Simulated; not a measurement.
# From formation energies to a reaction energy: Al4Ni3Pd

The calculation used an electronic-structure code, DFT PBE, scalar-relativistic, plane waves, PAW. All cells share a 420 eV cutoff and Γ-centred k meshes spaced at most about 0.3 Å⁻¹ (about 0.25 or finer for metals, 2π included). No spin polarisation.

Energies over the elements count from the elements' standard structures at the same level, with no fitted energy shifts.

Temperature and zero-point effects are left out. For metals, differences of a few meV/atom aren't resolved.

A trial structure of Al4Ni3Pd (reached from: Ni/Pd ordered on a cell of AlPd; relaxed: space group P4/mmm (No. 123), a = 2.926 Å, c = 11.897 Å) has a formation energy of -0.698 eV/atom. At its composition the lowest mixture among the elements and 15 reference phases computed alike (others may be missing) consists of these:

| phase | source | ΔE_f (eV/atom) |
| --- | --- | --- |
| AlNi (P4/mmm) | Materials Project | -0.653 |
| AlPd (P2_13) | Materials Project | -0.901 |

Question: Write the balanced decomposition and find its energy per atom, per formula unit and per mole of formula units.

Answer: Balancing Al, Ni and Pd gives Al4Ni3Pd → 3 AlNi + AlPd. The left side holds 8 atoms, and the products take 6/8 (AlNi) and 2/8 (AlPd) of them. The mixture therefore lies at 6/8 × (-0.653) + 2/8 × (-0.901) = -0.715 eV/atom. The reaction energy is -0.715 − (-0.698) = -0.017 eV/atom. Times 8 atoms that is -0.136 eV per Al4Ni3Pd, and times 96.485 it is -13 kJ per mole of Al4Ni3Pd. Decomposition is downhill, so the trial structure is unstable against this mixture. A margin this small is within the errors of the functional.
